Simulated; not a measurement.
The calculation used DFT PBE, scalar-relativistic, plane waves, PAW. Cutoff 420 eV, Γ-centred meshes of about 0.25 Å⁻¹ or finer for metals and 0.3 Å⁻¹ for insulators (2π included), Gaussian smearing. No spin polarisation.

All energies are static (0 K, no zero-point motion).

Two relaxed structures of Rb2PdC2:

1.

```xyz
10
Lattice="3.0242 -4.8888 0.0000 3.0242 4.8888 0.0000 0.0000 0.0000 10.3046" Properties=species:S:1:pos:R:3 pbc="T T T"
Rb    3.0242    0.0000    0.0000
Rb    3.0242    0.0000    5.1523
Rb    3.0242    2.5297    2.5762
Rb    3.0242   -2.5297    7.7285
Pd    0.0000    0.0000    0.0000
Pd    0.0000    0.0000    5.1523
C     3.0242   -4.3184    3.2127
C     3.0242    4.3184    8.3651
C     3.0242   -4.3184    1.9396
C     3.0242    4.3184    7.0919
```

2.

```xyz
5
Lattice="5.7034 0.0000 0.0000 -2.8517 4.9393 0.0000 0.0000 0.0000 5.2101" Properties=species:S:1:pos:R:3 pbc="T T T"
Rb    0.0000    3.2929    2.6051
Rb    2.8517    1.6464    2.6051
Pd    0.0000    0.0000    0.0000
C     0.0000    0.0000    1.9693
C     0.0000    0.0000    3.2408
```

Question: Which would you expect to be lower, and how large is the difference?

Answer: Cell 2 is lower, by 30 meV/atom. Cell 1 has space group Cmcm (No. 63), 30.5 Å³/atom and a gap of 1.35 eV on its mesh; cell 2 has space group P6/mmm (No. 191), 29.4 Å³/atom and a gap of 1.38 eV. Counting C atoms around Pd and Rb (those within 1.25 times the shortest such distance or 1.15 times the sum of covalent radii, 1.27 where that leaves under three; a plus sign parts nearer from farther groups; the shortest distance is added where it exceeds 1.18 times the sum of covalent radii; a slash parts the counts of unlike sites), cell 1 has Rb 2+4/4+4 from 3.6 Å, Pd 2 and cell 2 has Rb 6, Pd 2. Cell 1 and cell 2 both hold C–C pairs. The denser one is the lower, and pressure would at first widen the difference. Even the lower one lies +0.16 eV/atom against the reference forms of the elements (uncorrected), so neither is stable at this level. In cell 1, around Rb on a site of symmetry 2/m lie 2 Pd at 3.02 Å, 2 Rb at 3.61 Å, 4 C at 3.64 Å and 4 C at 4.45 Å; Pd has 2 C at 2.02 Å, 2 Rb at 3.02 Å, 2 C at 3.26 Å and 2 Rb at 3.49 Å; C has 1 C at 1.27 Å, 1 Pd at 2.02 Å, 1 Rb at 3.00 Å, 1 Pd at 3.26 Å and 4 Rb at 3.64–3.66 Å; 1 more site not described. In cell 2, Rb has 3 Rb at 3.29 Å and 6 C at 3.35 Å; around Pd lie 2 C at 1.97 Å; around C lie 1 C at 1.27 Å, 1 Pd at 1.97 Å, 1 Pd at 3.24 Å and 6 Rb at 3.35 Å. Both come from trial cells of a structure search, whose lowest cell (P-3m1, 27.4 Å³/atom) lies 131 meV/atom below the lower of the two. The part of the Crystallography Open Database at hand lists Rb2PdC2 in space group No. 164, which no cell shown has.

Kohn–Sham gaps at this level usually fall short of measured ones. Cells relaxed within their symmetry can be saddle points. Some types were kept out of the candidates beforehand, so the set may lack a known form.

Time and hardware: 3 of the runs behind this (PBE cell relaxation; inputs of 5 to 10 atoms) took 7.7 to 25 s of wall time each, on one thread of AMD EPYC 9R45 (Zen 5). Launch command: `dft run input.yaml --threads 1 --pin off --max-ram 2560MiB --backend cpu --events-out ev --progress --plain --runs-dir out`. The hosts were shared, and the program was a development build.
